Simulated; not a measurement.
Computed with DFT PBE, scalar-relativistic, plane waves, PAW, and for the lanthanide a 4f-in-core norm-conserving potential. Settings: cutoff 690 eV, Γ-centred meshes spaced at most about 0.3 Å⁻¹, and about 0.25 Å⁻¹ or finer for metals (2π included), Gaussian smearing. No spin polarisation in the final relaxations.

These are static total energies at zero pressure. All come from trial cells, and lower structures may exist.

**Question.** Order these relaxed structures of TmIr₂ by energy, lowest first, with the energy over the lowest of them.
A.

```
CELL_PARAMETERS angstrom
0.00000 3.76232 3.76232
3.76232 0.00000 3.76232
3.76232 3.76232 0.00000
ATOMIC_POSITIONS crystal
Tm 0.75000 0.75000 0.75000
Tm 0.50000 0.50000 0.50000
Ir 0.12500 0.12500 0.12500
Ir 0.62500 0.12500 0.12500
Ir 0.12500 0.62500 0.12500
Ir 0.12500 0.12500 0.62500
```

B.

```
CELL_PARAMETERS angstrom
4.28146 0.00000 0.00000
-2.14073 3.70785 0.00000
0.00000 0.00000 3.73908
ATOMIC_POSITIONS crystal
Tm 0.00000 0.00000 0.00000
Ir 0.33333 0.66667 0.50000
Ir 0.66667 0.33333 0.50000
```

**Answer.** A (0 meV/atom), B (275 meV/atom). Forms: A cubic Laves (C15) type, Fd-3m; B AlB2 type, P6/mmm. Counting all near atoms (those within 1.25 times the shortest distance at each site; a plus sign parts nearer from farther groups): A has Tm 16, Ir 6+6; B has Tm 12+2, Ir 3.

These runs have no spin–orbit coupling, which can matter for Ir. Cells relaxed within their symmetry can be saddle points. The part of the Crystallography Open Database at hand lists TmIr2 in space group No. 227; sharing a group (Fd-3m) doesn't make a cell the listed structure. Some structure types and database cells were kept out of the candidates from the start, so a known form may be missing.

The lanthanide is trivalent by construction, without f bands, f moments or other valences.

Of two of the runs behind this (PBE cell relaxation; inputs of 3 to 6 atoms), the shorter took 67 s of wall time and the longer 3.2 min, on one thread of Intel Xeon at 2.7 GHz. Launch command: `dft run input.yaml --threads 1 --pin off --max-ram 2560MiB --backend cpu --events-out ev --progress --plain --runs-dir out`. The hosts were shared with other jobs. The program was a development build.
